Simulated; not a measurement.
Input

```yaml
crystal:
  lattice:
    - [2.8123778148, 0.0, 0.0]
    - [0.0, 2.8123778148, 0.0]
    - [0.0, 0.0, 2.8123778148]
  atoms:
    - { symbol: As, position: [0.0, 0.0, 0.0] }
hamiltonian:
  xc: r2scan
  pseudopotentials:
    kind: paw
    paw:
      As: "pseudopotentials/As.paw"
basis:
  ecutwfc: 500
  fft_grid_basis: typed
kpoints:
  mp_grid: { grid: [13, 13, 13], shift: [0, 0, 0] }
magnetization:
  spin_polarized: false
scf:
  occupations: { method: fermi_dirac, width: 0.1 }
  lower_state_search: "off"
output:
  stress: true
```

and its output:

```
Engine: dft, x86_64-unknown-linux-gnu
Pseudopotentials: kind: paw
Pseudopotential: As, paw, valence charge 15, recommended cutoff 500 eV (meta_gga) 
Functional definition: r2SCAN
  parameter k0 = 0.174
  parameter k1 = 0.065
  parameter a1 = 4.9479
  exchange = r2scan_x(k0 = k0, k1 = k1, a1 = a1)
  correlation = r2scan_c
Crystal: 1 atoms, lattice volume = 22.244 Å³
Basis set: ecut = 500 eV, 587 PW (Γ), exchange–correlation on 96×96×96 points (64 copies of the dense FFT grid, shifted against one another)
Bands: 12, of which v1, the nominal top of the filled ones, is band 8 counted from 1 (7 counted from 0)
Symmetry: 48 space group operations
Space group: Pm-3m (ITA 221), of the structure as read, at distance tolerance 2.8e-5 Å
k-points: 84 of 2197
Non-local potential: As, projectors of the file, l = 0: 2, l = 1: 2, l = 2: 3, l = 3: 1
PAW form: soft (Blöchl's): semilocal exchange-correlation on the pseudo side does not see the compensation charge
PAW frozen core: As, regenerated for the run's functional (the file was generated under x = pbe(κ = 0.804, μ = 0.2195149727645171), c = pbe(β = 0.06672455060314922))
PAW one-centre angular grid: As, 590 points (default); XC on 160 Gauss nodes
Initial density: superposition of atomic densities (neutral atoms: chi_scale 0, normalization atom), corrected by the library's trained network
Initial wavefunctions: pseudopotential atomic-orbital guess
Functional: x = r2scan, c = r2scan; τ floored in thin density (d = 2e-4 eV/Å³)
SCF iter   1: F=-4864.371614 eV  HF=-4864.368742 eV  |F-HF|=2.87e-3  |Δ(HF+E_count)|=         —  Δρ=2.59e-3  dr2=9.92e-4  dr2_τ=4.47e-4  ethr=1.77e-3  ⟨swp⟩=5.2  Hψ=6434  notcnv=0
SCF iter   2: F=-4864.373329 eV  HF=-4864.373090 eV  |F-HF|=2.39e-4  |Δ(HF+E_count)|=   4.35e-3  Δρ=1.68e-3  dr2=5.19e-4  dr2_τ=7.98e-6  ethr=6.61e-6  ⟨swp⟩=2.0  Hψ=3007  notcnv=0  defer=17
SCF iter   3: F=-4864.373367 eV  HF=-4864.373316 eV  |F-HF|=5.05e-5  |Δ(HF+E_count)|=   2.26e-4  Δρ=7.50e-4  dr2=9.68e-5  dr2_τ=2.10e-6  ethr=3.46e-6  ⟨swp⟩=1.5  Hψ=1446  notcnv=0  defer=17
SCF iter   4: F=-4864.373372 eV  HF=-4864.373372 eV  |F-HF|=1.63e-7  |Δ(HF+E_count)|=   5.61e-5  Δρ=3.59e-5  dr2=1.34e-7  dr2_τ=9.02e-9  ethr=6.46e-7  ⟨swp⟩=2.0  Hψ=1196  notcnv=0  defer=17
iter 5 did not close the SCF: its close was put off for the readings that it lacked (scf_convergence_deferred on its scf_iter line)
SCF iter   5: F=-4864.373372 eV  HF=-4864.373372 eV  |F-HF|=1.71e-9  |Δ(HF+E_count)|=   4.05e-8  Δρ=5.48e-6  dr2=4.92e-9  dr2_τ=1.84e-10  ethr=8.90e-10  ⟨swp⟩=2.0  Hψ=1638  notcnv=0  defer=17
SCF iter   6: F=-4864.373372 eV  HF=-4864.373372 eV  |F-HF|=3.37e-11  |Δ(HF+E_count)|=  5.27e-10  Δρ=3.51e-7  dr2=2.86e-11  dr2_τ=1.34e-12  ethr=3.28e-11  ⟨swp⟩=1.0  Hψ=2962  notcnv=0
SCF 1 converged in 6 iterations: F = -4864.373372 eV  dr2 = 2.86e-11
SCF converged after 6 iterations
Free energy (F): -4864.373372 eV
Harris-Foulkes:  -4864.373372 eV  (|F-HF|=3.37e-11)
Internal energy: -4864.362593 eV  (E = F + TS)
E sigma→0 (E₀):  -4864.367983 eV
Entropy (-TS):   -0.010780 eV (-10.780 meV/atom)
Fermi energy:    9.713028 eV
--- Per-component energies (eV) ---
  E_band       = -252.748451
  E_kinetic    = 100.656887
  E_local      = -1651.881453  (includes V_loc(G=0)·N_el)
  E_nonlocal   = -670.271258
  E_hartree    = 913.296309
  E_xc         = -73.271052
  E_vxc        = -83.312323  (∫ρ·V_xc dr)
  E_paw        = -1847.120499  (= ΣΔE_a)
  E_vpaw       = 220.973099  (= ΣTr[D̂ρ^β])
  E_aug_tail   = -0.000006  (compensation charges beyond the density's cutoff)
  E_vtau       = 4.494137  (kinetic-family band-sum trace: ∫τ·v_τ [+ j·A + Jᵃ·Aᵃ] dr)
  E_ewald      = -1634.314113
  E_core_change = -1.457408  (= ΣΔE_core)
  E_smearing   = -0.010780  (= −TS)
  E_closure    = -0.000000  (closes the sum)
  Σ components = -4864.373372   (vs F -4864.373372, Δ=0.00e0)
--- Stress (GPa, compression-positive) ---
       -7.809543       0.000000       0.000000
        0.000000      -7.809543       0.000000
        0.000000       0.000000      -7.809543
  P = ⅓ Tr σ = -7.8095 GPa (-78.095 kbar)
```

Launched by

```sh
dft run input.yaml --threads 1 --pin off --max-ram 3584MiB --backend cpu --events-out ev --progress --plain --runs-dir out
```

On 1 thread of Intel(R) Xeon(R) Platinum 8259CL CPU @ 2.50GHz (Skylake/Cascade Lake) (shared host) this took about 6.1 s of wall time and 6.1 s of CPU time.
